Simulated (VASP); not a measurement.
# AlAs in VASP: one cell, several levels of theory

What does VASP give for AlAs in the zincblende structure, under +3.0 % strain along z alone, the cell held fixed? Runs: PBE, r2SCAN. The results are then set beside those of the unnamed code for the same cell.

Code: VASP 6.6.1. PAW datasets, plane waves. Spin-unpolarised throughout; all numbers are computed.

**1. The structure to begin with**

The cell comes from an earlier relaxation with r2SCAN in another program, then strained, with the atoms relaxed again.

Space group I-4m2 (No. 119), tetragonal; a = 4.015 Å, c = 5.848 Å in the conventional setting, 23.57 Å³ an atom. Around Al lie 4 As at 2.48 Å; around As lie 4 Al at 2.48 Å.

The structure in full:

Space group I-4m2 (No. 119). a = 4.015 Å, b = 4.015 Å, c = 5.848 Å, α = 90.00°, β = 90.00°, γ = 90.00°
```json
{"atom": "Al", "site": "2a", "symmetry": "-4m2", "x": "0.0000", "y": "0.0000", "z": "0.0000"}
{"atom": "As", "site": "2d", "symmetry": "-4m2", "x": "0.5000", "y": "0.0000", "z": "0.2500"}
```

**2. PBE at this geometry**

INCAR

```
ENCUT = 520.000000
SIGMA = 0.020000
EDIFF = 1.00e-07
GGA = PE
PREC = Accurate
IBRION = -1
ISIF = 2
ISMEAR = -1
NBANDS = 11
NELM = 120
NSW = 0
LASPH = .TRUE.
LCHARG = .FALSE.
LWAVE = .FALSE.
LREAL = .FALSE.
```

KPOINTS

```
KPOINTS created by Atomic Simulation Environment
0
Gamma
8 8 8
0 0 0
```

KPOINTS_OPT

```
special points
7
Reciprocal
0.0000000000 0.0000000000 0.0000000000 1
-0.5000000000 -0.5000000000 0.0000000000 1
-0.3750000000 -0.3750000000 0.2500000000 1
-0.3750000000 0.0000000000 0.3750000000 1
0.0000000000 0.0000000000 0.5000000000 1
-0.5000000000 -0.2500000000 0.2500000000 1
0.0000000000 0.5000000000 0.5000000000 1
```

POSCAR

```
Al As
 1.0000000000000000
     0.0000000000000000    2.8389246376999999    2.9240923768000000
     2.8389246376999999    0.0000000000000000    2.9240923768000000
     2.8389246376999999    2.8389246376999999    0.0000000000000000
 Al  As
   1   1
Cartesian
  0.0000000000000000  0.0000000000000000  0.0000000000000000
  1.4194623188500000  1.4194623188500000  1.4620461883999998
```

Potentials: the recommended PBE PAW datasets, 8 valence electrons in the neutral cell.

On the command line:

```
> mpirun -np 1 vasp_std
```

Printed to the terminal (iteration lines stand in OSZICAR):

```text
POSCAR found type information on POSCAR AlAs
 POSCAR found :  2 types and       2 ions
 LDA part: xc-table for (Slater+PW92), standard interpolation
 POSCAR, INCAR and KPOINTS ok, starting setup
 FFT: planning ... GRIDC
 FFT: planning ... GRID_SOFT
 FFT: planning ... GRID
 WAVECAR not read
 entering main loop
 Start KPOINTS_OPT (optional k-point list driver)
k-point batch [1-7\7]
```

OSZICAR:

```text
N       E                     dE             d eps       ncg     rms          rms(c)
DAV:   1     0.140597613496E+02    0.14060E+02   -0.29947E+03  1306   0.549E+02
DAV:   2    -0.858969045154E+01   -0.22649E+02   -0.21913E+02  1645   0.869E+01
DAV:   3    -0.958967607541E+01   -0.99999E+00   -0.99843E+00  1650   0.183E+01
DAV:   4    -0.959762372065E+01   -0.79476E-02   -0.79471E-02  1493   0.193E+00
DAV:   5    -0.959778342626E+01   -0.15971E-03   -0.15970E-03  1624   0.261E-01    0.311E+00
DAV:   6    -0.941231986161E+01    0.18546E+00   -0.34559E-01  1421   0.209E+00    0.180E+00
DAV:   7    -0.938231051085E+01    0.30009E-01   -0.16118E-01  1510   0.156E+00    0.672E-01
DAV:   8    -0.938291815480E+01   -0.60764E-03   -0.11208E-02  1444   0.488E-01    0.112E-01
DAV:   9    -0.938302207015E+01   -0.10392E-03   -0.42828E-04  1556   0.116E-01    0.637E-02
DAV:  10    -0.938316769527E+01   -0.14563E-03   -0.19994E-04  1422   0.748E-02    0.770E-03
DAV:  11    -0.938317132733E+01   -0.36321E-05   -0.22135E-05  1584   0.196E-02    0.545E-03
DAV:  12    -0.938317143417E+01   -0.10685E-06   -0.21256E-06  1487   0.718E-03    0.186E-03
DAV:  13    -0.938317164363E+01   -0.20946E-06   -0.17562E-07  1594   0.224E-03    0.137E-03
DAV:  14    -0.938317162517E+01    0.18467E-07   -0.27523E-08   815   0.748E-04
   1 F= -.93831716E+01 E0= -.93831716E+01  d E =-.120728E-10
       N       E                     dE             ncg
DAV:   1     0.108322754566E+04   -0.15481E+04      154
DAV:   2     0.940875672874E+03   -0.14235E+03      197
DAV:   3     0.933957594766E+03   -0.69181E+01      230
DAV:   4     0.933914271904E+03   -0.43323E-01      192
DAV:   5     0.933913593183E+03   -0.67872E-03      200
DAV:   6     0.933913573601E+03   -0.19582E-04      189
DAV:   7     0.933913572947E+03   -0.65329E-06      199
DAV:   8     0.933913572925E+03   -0.21856E-07      190
```

The lines after F= are the extra pass for the points of KPOINTS_OPT, at fixed density; their E is not a total energy.

Parts of OUTCAR:

```text
k-points           NKPTS =     59   k-points in BZ     NKDIM =     59   number of bands    NBANDS=     11

   NELECT =       8.0000    total number of electrons

   dimension x,y,z NGX =    30 NGY =   30 NGZ =   30
   dimension x,y,z NGXF=    60 NGYF=   60 NGZF=   60

  energy-cutoff  :      520.00
  volume of cell :       47.13
      direct lattice vectors                 reciprocal lattice vectors
     0.000000000  2.838924638  2.924092377    -0.176123027  0.176123027  0.170993230
     2.838924638  0.000000000  2.924092377     0.176123027 -0.176123027  0.170993230
     2.838924638  2.838924638  0.000000000     0.176123027  0.176123027 -0.170993230

 k-points in reciprocal lattice and weights: KPOINTS created by Atomic Simulation Env
   0.00000000  0.00000000  0.00000000       0.002
   0.12500000  0.00000000  0.00000000       0.016
   0.25000000  0.00000000  0.00000000       0.016
   0.37500000 -0.00000000  0.00000000       0.016
   0.50000000  0.00000000  0.00000000       0.008
   0.12500000  0.12500000  0.00000000       0.004
   0.25000000  0.12500000  0.00000000       0.016
   0.37500000  0.12500000  0.00000000       0.016
[... 51 more k-points ...]

 E-fermi :   4.0068

 k-point     1 :       0.0000    0.0000    0.0000
  band No.  band energies     occupation
      1      -8.0844      2.00000
      2       3.4692      2.00000
      3       3.6188      2.00000
      4       3.6188      2.00000
      5       5.3185      0.00000
      6       7.7768      0.00000
      7       7.7768      0.00000
      8       7.8264      0.00000
      9      12.2048      0.00000
     10      12.2582      0.00000
     11      12.7686      0.00000

 k-point     2 :       0.1250    0.0000    0.0000
  band No.  band energies     occupation
      1      -7.9390      2.00000
      2       2.1416      2.00000
      3       3.3530      2.00000
      4       3.4765      2.00000
      5       6.1251      0.00000
      6       8.0231      0.00000
      7       8.0550      0.00000
      8       8.1929      0.00000
      9      11.7132      0.00000
     10      12.1241      0.00000
     11      12.9561      0.00000

 k-point     3 :       0.2500    0.0000    0.0000
  band No.  band energies     occupation
      1      -7.5370      2.00000
      2       0.2496      2.00000
      3       3.0186      2.00000
      4       3.1948      2.00000
      5       6.0123      0.00000
      6       8.3583      0.00000
      7       8.4546      0.00000
      8       9.7967      0.00000
      9      11.7445      0.00000
     10      11.8800      0.00000
     11      12.8799      0.00000

 k-point     4 :       0.3750   -0.0000    0.0000
  band No.  band energies     occupation
      1      -7.0220      2.00000
      2      -1.2327      2.00000
      3       2.7509      2.00000
      4       2.9697      2.00000
      5       5.6789      0.00000
      6       8.2372      0.00000
      7       8.4257      0.00000
      8      11.1533      0.00000
      9      12.9101      0.00000
     10      12.9904      0.00000
     11      13.2836      0.00000

 k-point     5 :       0.5000    0.0000    0.0000
  band No.  band energies     occupation
      1      -6.7505      2.00000
      2      -1.8354      2.00000
      3       2.6532      2.00000
      4       2.8880      2.00000
      5       5.5502      0.00000
      6       8.1289      0.00000
      7       8.3327      0.00000
      8      11.2510      0.00000
      9      14.3769      0.00000
     10      14.8265      0.00000
     11      15.1500      0.00000

 k-point     6 :       0.1250    0.1250    0.0000
  band No.  band energies     occupation
      1      -7.8969      2.00000
      2       2.0867      2.00000
      3       3.1609      2.00000
      4       3.1609      2.00000
      5       6.7408      0.00000
      6       7.2311      0.00000
      7       8.5472      0.00000
      8       8.5472      0.00000
      9      10.6364      0.00000
     10      13.0257      0.00000
     11      13.2430      0.00000

 k-point     7 :       0.2500    0.1250    0.0000
  band No.  band energies     occupation
      1      -7.5839      2.00000
      2       0.6977      2.00000
      3       2.7381      2.00000
      4       2.8090      2.00000
      5       6.8685      0.00000
      6       7.5716      0.00000
      7       9.0605      0.00000
      8       9.1807      0.00000
      9      10.8234      0.00000
     10      12.9500      0.00000
     11      14.0824      0.00000

[... the tables of k-points 8 to 59 left out ...]

  Total        0.1499113      0.1499113     -0.3573542      0.0000000      0.0000000      0.0000000
  in kB        5.0958449      5.0958449    -12.1473263      0.0000000      0.0000000      0.0000000
  external PRESSURE =      -0.6518788 kB  Pullay stress =       0.0000000 kB

 POSITION                                       TOTAL-FORCE (eV/Angst)
 -----------------------------------------------------------------------------------
      0.00000      0.00000      0.00000         0.000000      0.000000      0.000000
      1.41946      1.41946      1.46205        -0.000000     -0.000000     -0.000000
 -----------------------------------------------------------------------------------
    total drift:                               -0.000000     -0.000000     -0.000000

  FREE ENERGIE OF THE ION-ELECTRON SYSTEM (eV)
  ---------------------------------------------------
  free  energy   TOTEN  =        -9.3831716252 eV

  energy  without entropy=       -9.3831716252  energy(sigma->0) =       -9.38317163
```

Hardware: 1 MPI rank of Intel Xeon Platinum 8488C, shared host.

The levels at the points of KPOINTS_OPT are read from vasprun.xml.

Levels at the named points, in eV from the top of band v (v: the last filled band by count, c: the next):

| point | v−1 | v | c | c+1 |
| --- | --- | --- | --- | --- |
| Γ | 0.00 | 0.00 | 1.70 | 4.16 |
| X | -2.01 | -2.01 | 1.55 | 2.42 |
| U | -3.31 | -1.65 | 2.35 | 5.07 |
| K | -3.31 | -1.85 | 2.14 | 4.72 |
| L | -0.97 | -0.73 | 1.93 | 4.51 |
| W | -3.08 | -2.75 | 4.34 | 5.46 |

The PBE gap is 1.40 eV and indirect (Γ to (0.00, 0.50, 0.50)), with 1.70 eV as the least direct one. The pressure is -0.07 GPa; the forces vanish within 0.01 eV/Å.

**3. r2SCAN**

INCAR

```
ENCUT = 520.000000
SIGMA = 0.010000
EDIFF = 1.00e-07
ALGO = Normal
METAGGA = R2SCAN
PREC = Accurate
IBRION = -1
ISIF = 2
ISMEAR = 0
NBANDS = 11
NELM = 120
NSW = 0
LASPH = .TRUE.
LCHARG = .TRUE.
LELF = .TRUE.
LWAVE = .FALSE.
LREAL = .FALSE.
```

KPOINTS is that of step 2.

KPOINTS_OPT is that of step 2.

POSCAR is that of step 2.

On the command line:

```
> mpirun -np 1 vasp_std
```

Printed to the terminal (iteration lines stand in OSZICAR):

```text
POSCAR found type information on POSCAR AlAs
 POSCAR found :  2 types and       2 ions
 -----------------------------------------------------------------------------
|                                                                             |
|                                                                             |
|     You enforced a specific xc type in the INCAR file but a different       |
|     I HOPE YOU KNOW WHAT YOU ARE DOING!                                     |
|                                                                             |
 -----------------------------------------------------------------------------

 LDA part: xc-table for (None), standard interpolation
 POSCAR, INCAR and KPOINTS ok, starting setup
 FFT: planning ... GRIDC
 FFT: planning ... GRID_SOFT
 FFT: planning ... GRID
 WAVECAR not read
 entering main loop
 Start KPOINTS_OPT (optional k-point list driver)
k-point batch [1-7\7]
```

OSZICAR:

```text
N       E                     dE             d eps       ncg     rms          rms(c)
DAV:   1     0.758318026858E+00    0.75832E+00   -0.30959E+03  1306   0.567E+02
DAV:   2    -0.228836724164E+02   -0.23642E+02   -0.22877E+02  1642   0.902E+01
DAV:   3    -0.239287687602E+02   -0.10451E+01   -0.10435E+01  1650   0.191E+01
DAV:   4    -0.239368994618E+02   -0.81307E-02   -0.81301E-02  1504   0.200E+00
DAV:   5    -0.239370704027E+02   -0.17094E-03   -0.17094E-03  1605   0.275E-01    0.422E+00
DAV:   6    -0.226694464769E+02    0.12676E+01   -0.64354E-01  1450   0.351E+00    0.244E+00
DAV:   7    -0.226738202660E+02   -0.43738E-02   -0.17590E-01  1460   0.192E+00    0.102E+00
DAV:   8    -0.226801761582E+02   -0.63559E-02   -0.11744E-02  1601   0.673E-01    0.181E-01
DAV:   9    -0.226800868848E+02    0.89273E-04   -0.11819E-03  1526   0.152E-01    0.127E-01
DAV:  10    -0.226801327035E+02   -0.45819E-04   -0.12979E-04  1517   0.854E-02    0.389E-02
DAV:  11    -0.226801299321E+02    0.27714E-05   -0.93724E-06  1474   0.150E-02    0.193E-02
DAV:  12    -0.226801314451E+02   -0.15131E-05   -0.53084E-06  1499   0.933E-03    0.362E-03
DAV:  13    -0.226801315318E+02   -0.86639E-07   -0.91122E-07  1436   0.395E-03
   1 F= -.22680132E+02 E0= -.22680132E+02  d E =-.126665E-54
       N       E                     dE             ncg
DAV:   1     0.107154791040E+04   -0.15598E+04      154
DAV:   2     0.920655999073E+03   -0.15089E+03      197
DAV:   3     0.913539156511E+03   -0.71168E+01      222
DAV:   4     0.913482838130E+03   -0.56318E-01      184
DAV:   5     0.913481838744E+03   -0.99939E-03      200
DAV:   6     0.913481806909E+03   -0.31835E-04      200
DAV:   7     0.913481806170E+03   -0.73933E-06      199
DAV:   8     0.913481806144E+03   -0.25459E-07      187
```

From OUTCAR:

```text
k-points           NKPTS =     59   k-points in BZ     NKDIM =     59   number of bands    NBANDS=     11

   NELECT =       8.0000    total number of electrons

   dimension x,y,z NGX =    30 NGY =   30 NGZ =   30
   dimension x,y,z NGXF=    60 NGYF=   60 NGZF=   60

  energy-cutoff  :      520.00
  volume of cell :       47.13
      direct lattice vectors                 reciprocal lattice vectors
     0.000000000  2.838924638  2.924092377    -0.176123027  0.176123027  0.170993230
     2.838924638  0.000000000  2.924092377     0.176123027 -0.176123027  0.170993230
     2.838924638  2.838924638  0.000000000     0.176123027  0.176123027 -0.170993230

 k-points in reciprocal lattice and weights: KPOINTS created by Atomic Simulation Env
   0.00000000  0.00000000  0.00000000       0.002
   0.12500000  0.00000000  0.00000000       0.016
   0.25000000  0.00000000  0.00000000       0.016
   0.37500000 -0.00000000  0.00000000       0.016
   0.50000000  0.00000000  0.00000000       0.008
   0.12500000  0.12500000  0.00000000       0.004
   0.25000000  0.12500000  0.00000000       0.016
   0.37500000  0.12500000  0.00000000       0.016
[... 51 more k-points ...]

 E-fermi :   3.5051

 k-point     1 :       0.0000    0.0000    0.0000
  band No.  band energies     occupation
      1      -8.7576      2.00000
      2       3.2407      2.00000
      3       3.3976      2.00000
      4       3.3976      2.00000
      5       5.7147      0.00000
      6       7.9678      0.00000
      7       7.9678      0.00000
      8       8.0222      0.00000
      9      12.5026      0.00000
     10      12.8587      0.00000
     11      13.0628      0.00000

 k-point     2 :       0.1250    0.0000    0.0000
  band No.  band energies     occupation
      1      -8.6051      2.00000
      2       1.9605      2.00000
      3       3.1239      2.00000
      4       3.2530      2.00000
      5       6.4470      0.00000
      6       8.2358      0.00000
      7       8.2576      0.00000
      8       8.4290      0.00000
      9      12.0042      0.00000
     10      12.4293      0.00000
     11      13.5752      0.00000

 k-point     3 :       0.2500    0.0000    0.0000
  band No.  band energies     occupation
      1      -8.1836      2.00000
      2       0.0010      2.00000
      3       2.7789      2.00000
      4       2.9635      2.00000
      5       6.2932      0.00000
      6       8.5734      0.00000
      7       8.6722      0.00000
      8      10.1656      0.00000
      9      12.0660      0.00000
     10      12.1987      0.00000
     11      13.4102      0.00000

 k-point     4 :       0.3750   -0.0000    0.0000
  band No.  band energies     occupation
      1      -7.6440      2.00000
      2      -1.5496      2.00000
      3       2.5006      2.00000
      4       2.7300      2.00000
      5       5.9475      0.00000
      6       8.4394      0.00000
      7       8.6335      0.00000
      8      11.5618      0.00000
      9      13.3874      0.00000
     10      13.3881      0.00000
     11      13.7888      0.00000

 k-point     5 :       0.5000    0.0000    0.0000
  band No.  band energies     occupation
      1      -7.3599      2.00000
      2      -2.1807      2.00000
      3       2.3986      2.00000
      4       2.6448      2.00000
      5       5.8152      0.00000
      6       8.3241      0.00000
      7       8.5331      0.00000
      8      11.6593      0.00000
      9      14.9986      0.00000
     10      15.3922      0.00000
     11      15.7330      0.00000

 k-point     6 :       0.1250    0.1250    0.0000
  band No.  band energies     occupation
      1      -8.5609      2.00000
      2       1.9213      2.00000
      3       2.9319      2.00000
      4       2.9319      2.00000
      5       7.0700      0.00000
      6       7.4293      0.00000
      7       8.7690      0.00000
      8       8.7690      0.00000
      9      10.9173      0.00000
     10      13.3363      0.00000
     11      13.8741      0.00000

 k-point     7 :       0.2500    0.1250    0.0000
  band No.  band energies     occupation
      1      -8.2327      2.00000
      2       0.4778      2.00000
      3       2.5109      2.00000
      4       2.5694      2.00000
      5       7.1077      0.00000
      6       7.8378      0.00000
      7       9.3107      0.00000
      8       9.4329      0.00000
      9      11.1735      0.00000
     10      13.2953      0.00000
     11      14.6771      0.00000

[... the tables of k-points 8 to 59 left out ...]

  Total       -0.4499393     -0.4499393     -1.0219827      0.0000000      0.0000000      0.0000000
  in kB      -15.2945160    -15.2945160    -34.7396405      0.0000000      0.0000000      0.0000000
  external PRESSURE =     -21.7762242 kB  Pullay stress =       0.0000000 kB

 POSITION                                       TOTAL-FORCE (eV/Angst)
 -----------------------------------------------------------------------------------
      0.00000      0.00000      0.00000         0.000000      0.000000      0.000000
      1.41946      1.41946      1.46205        -0.000000     -0.000000     -0.000000
 -----------------------------------------------------------------------------------
    total drift:                               -0.000002     -0.000002     -0.000003

  FREE ENERGIE OF THE ION-ELECTRON SYSTEM (eV)
  ---------------------------------------------------
  free  energy   TOTEN  =       -22.6801315318 eV

  energy  without entropy=      -22.6801315318  energy(sigma->0) =      -22.68013153
```

Hardware: 1 MPI rank of Intel Xeon Platinum 8488C, shared host.

The levels at the points of KPOINTS_OPT are read from vasprun.xml.

Band energies at the special points (eV, zero at the top of v, the last band that the electrons fill by count):

| point | v−1 | v | c | c+1 |
| --- | --- | --- | --- | --- |
| Γ | 0.00 | 0.00 | 2.32 | 4.57 |
| X | -2.07 | -2.07 | 1.90 | 2.81 |
| U | -3.39 | -1.70 | 2.73 | 5.53 |
| K | -3.39 | -1.91 | 2.51 | 5.17 |
| L | -1.00 | -0.75 | 2.42 | 4.93 |
| W | -3.17 | -2.80 | 4.73 | 5.98 |

Gap with r2SCAN: 1.75 eV, valence top at Γ, conduction bottom at (0.00, 0.50, 0.50). Least direct gap: 2.32 eV. Pressure: -2.18 GPa; the forces vanish within 0.01 eV/Å.

The maps below are laid out on this run's own conventional cell (a, b, c = 4.015, 4.015, 5.848 Å).

Density in a lattice plane of the grid's cell (edges 4.01 and 5.85 Å, at 0.000 of the third edge), which holds Al and As.

Ten even steps from ' ' (-0.32 e/Å³) to '@' (0.66 e/Å³):
```
----==========================--
==========--------------========
==========--------------========
========------------------======
======----------------------====
--------------------------------
--------------------------------
--------------------------------
----------------==--------------
----------==============--------
--------====++******++====------
------====**##%%%%%%##**====----
----====++##%%%%%%%%%%##++====--
--====++**%%%%++--++%%%%**++====
====++**##@@##::  ::##@@##**++==
==++++**%%@@%%++--++%%@@%%**++++
==++**##%%@@@@@@%%@@@@@@%%##**++
====++**##%%%%%%%%%%%%%%##**++==
--==++++******************++++==
----==++++++==========++++++==--
```
Columns run along the first of these edges and rows up along the second, over one cell in 16 and 20 even steps from the bottom left corner. Atoms in the plane (fractional): Al at (0.00, 0.00), As at (0.50, 0.25).

ELF in the same plane.

Ten even steps from '0' (0.00) to '9' (0.93):
```
0002344333443200
1112221111122211
3332110000011233
3332100000001233
2211000000000112
1100000000000001
0000000000000000
0000000010000000
0000012333210000
0000134565431000
0001357787753100
0013578888875310
0135778777877531
1247887656788742
2468887434788864
3589998656899985
3589999878999985
1489999888999984
0169998888899961
0015777666777510
```
Columns run along the first of these edges and rows up along the second, over one cell in 16 and 20 even steps from the bottom left corner. Atoms in the plane (fractional): Al at (0.00, 0.00), As at (0.50, 0.25).

Both are smooth fields of the valence electrons: close to the nuclei they are not physical.

The highest ELF values outside the cores: 0.93 on the Al–As line, 1.1 Å from Al.

**4. Summary**

| level | gap (eV) | pressure (GPa) | unnamed code: gap (eV) | unnamed code: pressure (GPa) |
| --- | --- | --- | --- | --- |
| PBE | 1.40 | -0.07 | 1.41 | -0.22 |
| r2SCAN | 1.75 | -2.18 | 1.76 | -2.13 |

**Reading.** The gap runs from 1.40 eV (PBE) to 1.75 eV (r2SCAN). At this one volume the pressure spans -2.2 GPa (r2SCAN) to -0.1 GPa (PBE): PBE wants the largest cell and r2SCAN the smallest. The two programs agree on the gap within 0.02 eV, far less than the spread between functionals. Datasets and cutoffs are each program's own. VASP's cell holds 8 valence electrons and the unnamed code's 18.

Wall times with 2 atoms in the input: PBE single point, 28 s; r2SCAN single point, 89 s. They ran on one MPI rank of Intel Xeon Platinum 8488C. Each time covers all that its run computed. The machines were shared, so the times are rough.
